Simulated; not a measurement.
The computed numbers are results of PBE+U (U_eff = 6 eV on Gd 4f), scalar-relativistic (collinear spin) in a plane-wave PAW code at 420 eV, Γ-centred 6×6×3 mesh, 0.05 eV Gaussian smearing. The datasets are the program's generated set soft_2.

A compound GdX has these computed properties.

- Space group: F-43m (No. 216)
- Conventional cell: a = 7.153 Å, b = 7.153 Å, c = 7.153 Å, α = 90.00°, β = 90.00°, γ = 90.00°
- Volume: 45.75 Å³/atom
- Band gap: 1.19 eV
- Smallest direct gap: 1.19 eV (over both spins)
- Magnetic state: antiferromagnetic
- Site spin moments: Gd 7.13, -7.13 μB
- Spin moment of the cell: 0.00 μB
- Bader charges: Gd 1.49; X -1.49 e
- f electrons (orthogonalised atomic orbitals): Gd 7.02
- Bulk modulus (Birch–Murnaghan): 32 GPa
- Pressure derivative B0′: 4.1

Sites: Gd on 4a, X on 4d.

Problem. Which element is X?
A. Bi
B. Tl
C. Pb
D. At

Solution. A. X is Bi, so the compound is GdBi.

This is a trial structure: such lanthanide and actinide compounds mostly take the rock-salt structure.

No spin–orbit coupling, a notable omission for heavy elements. The run wasn't fully tested for a lower electronic state. Site moments are of spin, integrated over atomic spheres.

Timing: 8 of the runs behind this (inputs of 4 atoms) took 24 s to 4.4 min of wall time each (median 27 s), on 2 threads of Intel Xeon Platinum 8488C (Sapphire Rapids). Launch command: `dft run input.yaml --threads 2 --pin off --max-ram 2662MiB --backend cpu --events-out ev --progress --plain --runs-dir out`. The hosts were shared, and the program was a development build.
